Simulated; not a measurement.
Computed with DFT PBE, scalar-relativistic, plane waves, PAW. All cells share a 420 eV cutoff and Γ-centred k meshes spaced at most about 0.3 Å⁻¹ (2π included). No spin polarisation.

These are static total energies at zero pressure.

Two forms of ZnCd₂Se₃ were relaxed alike.

A.

```xyz
6
Lattice="4.2647 0.0000 0.0000 -2.1324 3.6933 0.0000 0.0000 0.0000 10.5206" Properties=species:S:1:pos:R:3 pbc="T T T"
Zn    0.0000    0.0000    7.0215
Cd    0.0000    2.4622   10.4231
Cd    2.1324    1.2311    3.5624
Se    0.0000    2.4622    7.7469
Se    0.0000    0.0000    4.5428
Se    2.1324    1.2311    0.8953
```

B.

```xyz
12
Lattice="4.2620 0.0000 0.0000 -2.1310 3.6910 0.0000 0.0000 0.0000 21.0884" Properties=species:S:1:pos:R:3 pbc="T T T"
Zn    0.0000    2.4607   14.0872
Zn    2.1310    1.2303    3.5430
Cd    0.0000    2.4607    0.1319
Cd    0.0000    2.4607    7.0111
Cd    2.1310    1.2303   10.6761
Cd    2.1310    1.2303   17.5553
Se    0.0000    2.4607    2.8120
Se    0.0000    2.4607    9.6820
Se    0.0000    2.4607   16.5717
Se    2.1310    1.2303    6.0275
Se    2.1310    1.2303   13.3562
Se    2.1310    1.2303   20.2262
```

Question: Which form is favoured at zero pressure, and by what margin per atom?

Answer: They are level within the accuracy (3 meV/atom apart, with A the lower in these runs). A has Zn and Cd ordered on zinc blende sites, space group P3m1 (No. 156), 27.6 Å³/atom and a gap of 0.55 eV on its mesh; B has Zn and Cd ordered on wurtzite sites, space group P6_3mc (No. 186), 27.6 Å³/atom and a gap of 0.58 eV. In A, Zn has 4 Se at 2.48–2.57 Å; Cd on its first site has 4 Se at 2.65–2.68 Å; around Se on its first site lie 3 Zn at 2.57 Å and 1 Cd at 2.68 Å; 3 more sites not described. In B, around Zn lie 4 Se at 2.48–2.57 Å; around Cd on its first site lie 4 Se at 2.65–2.68 Å; Se on its first site has 3 Zn at 2.57 Å and 1 Cd at 2.68 Å; 3 more sites not described. Both come from invented guesses. The lowest form computed isn't among them: it has Zn and Cd ordered on zinc blende sites, space group I-4m2 (No. 119), 27.6 Å³/atom and lies 9 meV/atom below the best shown.

Kohn–Sham gaps at this level usually fall short of measured ones. Cells relaxed within their symmetry can be saddle points. Some structure types and database cells were kept out of the candidates from the start, so a known form may be missing.
